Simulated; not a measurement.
# CuCl: a single-point run

Aim: a sound single-point run of CuCl. The structure is shown as the input types it. The cell is built on a prototype (rocksalt) and needn't be the phase found in nature.

Computed with an electronic-structure code (density functional or hybrid calculation with the settings of its input, plane waves, unless a step's input says otherwise).

1 further run of the same task is left out (it didn't finish).

## Step 1: The system as given

Symmetry: Fm-3m, No. 225, cubic system. The conventional cell has a = 5.082 Å, b = 5.082 Å, c = 5.082 Å, α = 90.00°, β = 90.00°, γ = 90.00°. Cu (site symmetry m-3m) has 6 Cl at 2.54 Å as nearest neighbours. Around Cl (site symmetry m-3m) lie 6 Cu at 2.54 Å.

The input asks for a charge of -1 e on the cell.

Structure file:

```
CELL_PARAMETERS angstrom
0.00000 2.54077 2.54077
2.54077 0.00000 2.54077
2.54077 2.54077 0.00000
ATOMIC_POSITIONS crystal
Cu 0.00000 0.00000 0.00000
Cl 0.50000 0.50000 0.50000
```

## Step 2: The calculation

Contents of input.yaml:

```yaml
crystal:
  lattice:
    - [0.0, 2.540771917, 2.540771917]
    - [2.540771917, 0.0, 2.540771917]
    - [2.540771917, 2.540771917, 0.0]
  atoms:
    - { symbol: Cu, position: [0.0, 0.0, 0.0] }
    - { symbol: Cl, position: [0.5, 0.5, 0.5] }
kpoints:
  mp_grid: { grid: [6, 6, 6] }
hamiltonian:
  xc: pbesol
scf:
  occupations: { method: fixed }
  n_extra_bands: 4
  max_iter: 51
output:
  forces: true
  stress: true
  eigenvalues: true
total_charge: -1
```

Started as:

```console
dft run input.yaml --threads 4 --pin off --max-ram 3686MiB --backend cpu --events-out ev --progress --plain --runs-dir out
```

The log of the run:

```text
Error: inconsistent input (scf.occupations.method, magnetization): a σ = 0 step fill (method: fixed, or a smearing width below the step floor) cannot realise an odd electron count (27) without a locked total moment — the per-k integer fill puts the same N_el/2 bands in each spin channel; set magnetization.spin_polarized: true with magnetization.spin_locking.lock_magnetization: hard and an odd magnetization.initial_magnetization (the unpaired electron then fills one channel), or use a smearing method with a finite width, such as fermi_dirac
```

Run time: 0.19 s. Hardware: 4 threads, shared host; peak memory 0.09 GiB.

## Step 3: What went wrong

Nothing was computed: the input was turned down at the start. It says: «inconsistent input (scf.occupations.method, magnetization): a σ = 0 step fill (method: fixed, or a smearing width below the step floor) cannot realise an odd electron count (27) without a locked total moment ...»

The typed charge leaves an electron count that fixed occupations can't fill in whole bands.

Remedy: remove the charge, or use smearing if the charged cell is meant.

## Step 4: The mended run


Edit input.yaml of step 2 so:

```diff
@@ -13,5 +13,4 @@
 scf:
-  occupations: { method: fixed }
+  occupations: { method: gaussian, width: 0.001 }
   n_extra_bands: 4
-  max_iter: 51
 output:
@@ -20,2 +19 @@
   eigenvalues: true
-total_charge: -1
```

Started as:

```console
dft run input.yaml --threads 4 --pin off --max-ram 3686MiB --backend cpu --events-out ev --progress --plain --runs-dir out
```

From the output:

```text
[...]
Basis set: ecut = 420 eV, 645 PW (Γ), exchange–correlation on 50×50×50 points (8 copies of the dense FFT grid, shifted against one another)
[...]
k-points: 16 of 216
[...]
SCF iter   1: F=—  HF=-7649.997171 eV  |F-HF|=—  |Δ(HF+E_count)|=         —  Δρ=1.20e-2  dr2=3.22e-2  ethr=1.77e-3  ⟨swp⟩=5.3  Hψ=1315  notcnv=0
preconditioner: auto → none  [insulator: Δε(μ)=0.153 eV  Ē_g=10.291 eV  σ=0.001 eV  W_gap=1.00  n_scr=14 (ndim 8)  ℏωp=27.5 eV  f_vac=0.011  D(μ)=0.00/eV (n_scr^D=0)  ε∞_Penn≈8.1]
SCF iter   2: F=—  HF=-7649.991764 eV  |F-HF|=—  |Δ(HF+E_count)|=   5.41e-3  Δρ=9.34e-3  dr2=1.72e-2  ethr=1.24e-4  ⟨swp⟩=2.2  Hψ=650  notcnv=0
[...]
SCF iter   6: F=—  HF=-7649.986476 eV  |F-HF|=—  |Δ(HF+E_count)|=   1.06e-6  Δρ=7.29e-6  dr2=6.75e-9  ethr=3.85e-10  ⟨swp⟩=3.6  Hψ=1096  notcnv=0
SCF iter   7: F=-7649.986476 eV  HF=-7649.986476 eV  |F-HF|=2.73e-11  |Δ(HF+E_count)|=   7.21e-9  Δρ=6.76e-7  dr2=1.04e-10  ethr=2.60e-11  ⟨swp⟩=1.9  Hψ=815  notcnv=0
[...]
SCF converged after 7 iterations
Free energy (F): -7649.986476 eV
[...]
E sigma→0 (E₀):  -7649.986476 eV
Fermi energy:    9.978593 eV
[...]
  P = ⅓ Tr σ = -3.0873 GPa (-30.873 kbar)
[...]
```

Run time: 1.2 s. Hardware: 4 threads of an x86-64 CPU, shared host; peak memory 0.32 GiB.

## Step 5: Summary of results

```
                           quantity                                    value
                          first try                                  refused
                              cause  fixed occupations where they can't hold
                         second try                  converged, 7 SCF cycles
energy (zero set by the potentials)                            -7649.9865 eV
                           pressure                                -3.09 GPa
                    gap on the mesh                                  0.25 eV
                      largest force                               0.000 eV/Å
```

In words: The mended input goes through in 7 SCF cycles.
